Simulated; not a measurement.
Theory: DFT PBE, scalar-relativistic, plane waves, PAW. Settings: cutoff 420 eV, Γ-centred meshes spaced at most about 0.3 Å⁻¹, and about 0.25 Å⁻¹ or finer for metals (2π included), Gaussian smearing. No spin polarisation.

Temperature and zero-point effects are left out.

Two forms of Sn₃P₂ were relaxed alike.

A.

```
CELL_PARAMETERS angstrom
3.96950 0.00000 0.00000
-1.98475 3.43769 0.00000
0.00000 0.00000 9.07424
ATOMIC_POSITIONS crystal
Sn 0.66667 0.33333 0.35436
Sn 0.33333 0.66667 0.64564
Sn 0.00000 0.00000 0.00000
P 0.33333 0.66667 0.19051
P 0.66667 0.33333 0.80949
```

B.

```
CELL_PARAMETERS angstrom
3.88822 0.00000 0.00000
-1.94411 3.36730 0.00000
0.00000 0.00000 18.83259
ATOMIC_POSITIONS crystal
Sn 0.00000 0.00000 0.25000
Sn 0.00000 0.00000 0.75000
Sn 0.33333 0.66667 0.92928
Sn 0.66667 0.33333 0.42928
Sn 0.33333 0.66667 0.57072
Sn 0.66667 0.33333 0.07072
P 0.33333 0.66667 0.15019
P 0.66667 0.33333 0.65019
P 0.33333 0.66667 0.34981
P 0.66667 0.33333 0.84981
```

Task: Which is lower in energy, and by how much?

Result: A is lower, by 33 meV/atom. A has space group P-3m1 (No. 164), 24.8 Å³/atom and no gap on its mesh; B has space group P6_3/mmc (No. 194), 24.7 Å³/atom and no gap. Counting P atoms around Sn (those within 1.25 times the shortest such distance or 1.15 times the sum of covalent radii; the shortest distance is added where it is long for a bond; a slash parts the counts of unlike sites), A has Sn 3/6 and B has Sn 3/6 from 2.9 Å. Both come from invented guesses. The lowest form computed isn't among them: it has the anti-tetradymite type, space group R-3m (No. 166), 24.5 Å³/atom and lies 23 meV/atom below the best shown.

The zero gap of P-3m1, P6_3/mmc may come from the functional, which often closes small gaps. Cells relaxed within their symmetry can be saddle points. Some candidate types were left out of the draw beforehand, so a known form may be missing.
